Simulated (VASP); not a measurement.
Results of a VASP single-point calculation on MgSe (strained zincblende)

POSCAR

```
Mg Se
 1.0000000000000000
     0.0000000000000000    3.0627477308000000    2.8430330401999999
     3.0627477308000000    0.0000000000000000    2.8430330401999999
     3.0627477308000000    3.0627477308000000    0.0000000000000000
 Mg  Se
   1   1
Cartesian
  0.0000000000000000  0.0000000000000000  0.0000000000000000
  1.5313738654000004  1.5313738654000004  1.4215165201000000
```

```yaml
gap_between_bands_v_and_c: 3.11 eV
least_direct_gap: 3.11 eV
```

Band v is the last that the valence electrons fill when counted band by band, and c is the next. Levels in eV from the top of v:

```csv
point,v−1,v,c,c+1
Γ,-0.18,0.00,3.11,7.62
X,-1.45,-1.45,3.68,4.98
K,-2.00,-0.88,4.80,7.01
L,-0.66,-0.31,4.66,7.06
W,-1.93,-1.49,5.37,7.34
```

Problem. Which of these levels of theory gave these results?
A. PBE
B. PBE with spin–orbit coupling
C. r²SCAN
D. PBEsol
E. HSE06
F. PBE0
G. LDA

Solution. C.

The INCAR was:

```
LWAVE = .FALSE.
ISMEAR = 0
LREAL = .FALSE.
SIGMA = 0.01
PREC = Accurate
IBRION = -1
EDIFF = 1E-7
LCHARG = .TRUE.
NELM = 120
LASPH = .TRUE.
NSW = 0
LELF = .TRUE.
ISIF = 2
ENCUT = 520
METAGGA = R2SCAN
NBANDS = 11
ALGO = Normal
```

Time and hardware: the r2SCAN single point behind this (2 atoms in its input) needed 76 s of wall time on one MPI rank of Intel Xeon Platinum 8488C. Command: `mpirun -np 1 vasp_std`. The host was shared, so the time is rough.
